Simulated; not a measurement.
**A F vacancy in rocksalt LiF, 63 atoms, charge 0**

All numbers come from an electronic-structure code (PAW, plane waves, no spin–orbit coupling) at the single k point (¼, ¼, ¼) without its symmetry partners. The atoms were relaxed with PBEsol in a fixed cell; other functionals are single points on those atoms unless said otherwise. The valence top and gap of the host come from its small cell on a dense mesh, with the band extrema sought between the mesh points, lined up by the mean potential, PBEsol gap 9.05 eV, HSE06 gap 11.54 eV.

Cell: a = 8.015 Å, b = 8.015 Å, c = 8.015 Å, α = 90.00°, β = 90.00°, γ = 90.00°.

Nearest atoms after relaxation, from the placed atom (for vacancies from the middle of the vacant sites): Li at 2.04 Å, Li at 2.05 Å, Li at 2.05 Å, Li at 2.05 Å, Li at 2.05 Å, Li at 2.05 Å, F at 2.84 Å, F at 2.84 Å.

Chemical potentials μ are those of reference phases of the elements at zero temperature by the same functional (the usual solids, diamond for C, grey Sn, and the molecules H2, N2, O2, F2, Cl2, Br2 and S8).

| functional | E(defect) − E(host) − Σ nμ + q·E_VBM (eV) | monopole (eV) | alignment (eV) | formation energy at E_F = VBM (eV) | moment (μB) | wall time, shared host |
| --- | --- | --- | --- | --- | --- | --- |
| PBEsol | 7.00 | 0.00 | 0.00 | 7.00 | 1.0 | 29 s on 7 threads of Neoverse-V2 (relaxation) |
| HSE06 | 7.24 | 0.00 | 0.00 | 7.24 | 1.0 | 2.9 min on 7 threads of Neoverse-V2 |

HSE06 one-electron levels near the gap (the ten most localised at most), from the host's valence top:

| level (eV) | spin | filling | atoms sharing it | element of the atom with most weight |
| --- | --- | --- | --- | --- |
| 7.06 | up | 1.00 | 9.1 | Li |
| 9.67 | down | 0.00 | 10.2 | Li |

All elements are taken at their own reference at once; growth conditions shift these energies, within the limits that competing phases set.

One k point and a cell of this size can leave errors of several tenths of an eV in such numbers.
